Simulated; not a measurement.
**Two states of Na₃Fe₂SbO₆**

```
Sb Fe Na O
1.0
     2.83410    4.71750    0.01264
     2.69864   -4.63922    0.01420
     1.82281    0.02708   -5.43806
Sb Fe Na O
1 2 3 6
Cartesian
  2.8172 4.4924 -0.0129
  4.9315 1.6234 -5.3183
  4.4024 -1.4788 -5.1696
  3.6523 -0.1072 -2.5334
  3.8622 2.9414 -2.7046
  3.6069 -3.2190 -2.6679
  4.5096 -1.3834 -1.1536
  2.6910 -1.2919 -4.1562
  2.6966 1.4979 -4.4068
  4.8560 1.6508 -1.1483
  5.7607 -0.2417 -4.5254
  1.8604 0.1540 -1.0496
```

The numbers come from plane-wave PAW DFT: PBE, with U_eff = 5.13 eV on Fe d (all-electron-ortho-atomic projectors), 420 eV, 4×4×4 (shifted by 0.5, 0.5, 0.5 steps) k points, fermi-dirac occupations (width 0.0727 eV). Nothing was relaxed.

State A: Fe2 down, Fe3 up (collinear spin). State B: Fe2 up, Fe3 up (collinear spin).

Which state is lower, and how do they differ?

State A is lower by 3.4 meV an atom at zero smearing.

```csv
state,free energy (meV/atom),largest moment in a small sphere (μB),net moment (μB/cell),gap on mesh (eV),pressure (GPa),largest force (eV/Å)
A,0.0,3.46,0.00,1.55,8.7,7.34
B,3.4,3.47,8.00,1.51,8.9,7.33
```

Origin: a strained cell with displaced atoms, so it need not be a known compound. Caveats: an odd or shifted mesh can miss the band edges, so this level's true gap may be smaller; no spin-orbit coupling, which can shift this gap by tenths of an eV; atoms or cell far from equilibrium; gaps of Fe, Co and Ni magnets come out low on these datasets.

Time and hardware: of two timed runs behind this (inputs of 12 atoms), the shorter took 93 s of wall time and the longer 1.8 min, on 2 threads (processor not recorded). The program was a development build.
